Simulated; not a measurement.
**Structure relaxation of Si3As**

Method: DFT PBE, scalar-relativistic, plane waves, PAW. Cutoff 420 eV, Γ-centred k mesh, Gaussian smearing, no spin polarisation in the final step.

Si3As was placed on the anti-ReO3 structure type (Pm-3m, No. 221), with As in place of Re, Si in place of O, at a guessed volume.

```
Si As
1.0
     4.35686    0.00000    0.00000
     0.00000    4.35686    0.00000
     0.00000    0.00000    4.35686
Si As
3 1
Cartesian
  2.1784 0.0000 0.0000
  0.0000 2.1784 0.0000
  0.0000 0.0000 2.1784
  0.0000 0.0000 0.0000
```

Steps on the 4×4×4 mesh (4 atoms). 6 of 6 steps are shown, and the free energy counts from the last. Trial steps that were taken back and renewals of the plane-wave basis can be among the rows.

```tsv
step	ΔF (meV/atom)	V (Å³/atom)	P (GPa)
1	559.9	20.68	29.62
2	164.3	23.83	12.39
3	25.8	26.76	3.60
4	6.9	28.18	0.83
5	5.7	28.69	0.01
6	0.0	28.69	0.27
```

A final relaxation ran on a 10×10×10 mesh. The relaxed crystal, Pm-3m (No. 221):

```
Si As
1.0
     4.88463    0.00000    0.00000
     0.00000    4.88463    0.00000
     0.00000    0.00000    4.88463
Si As
3 1
Cartesian
  2.4423 0.0000 0.0000
  0.0000 2.4423 0.0000
  0.0000 0.0000 2.4423
  0.0000 0.0000 0.0000
```

| Property | Result |
| --- | --- |
| Volume per atom | 29.14 Å³ |
| Density | 2.27 g/cm³ |
| Energy over the elements | 1.50 eV/atom |
| Gap on the 10×10×10 mesh | 0 eV (a metal) |

The zero of energy is the elements' standard structures at the same level; no fitted shifts are applied.

The final run used a 10×10×10 mesh on its 4-atom cell and 0.10 eV smearing. The k mesh leaves about 4 meV/atom of noise in metals.

Symmetry constrained the relaxation, so the result can be a saddle point.

Cost: 3 runs of about 0.67 core-minutes in all, on Intel Xeon 6975P-C (Granite Rapids) (shared hosts).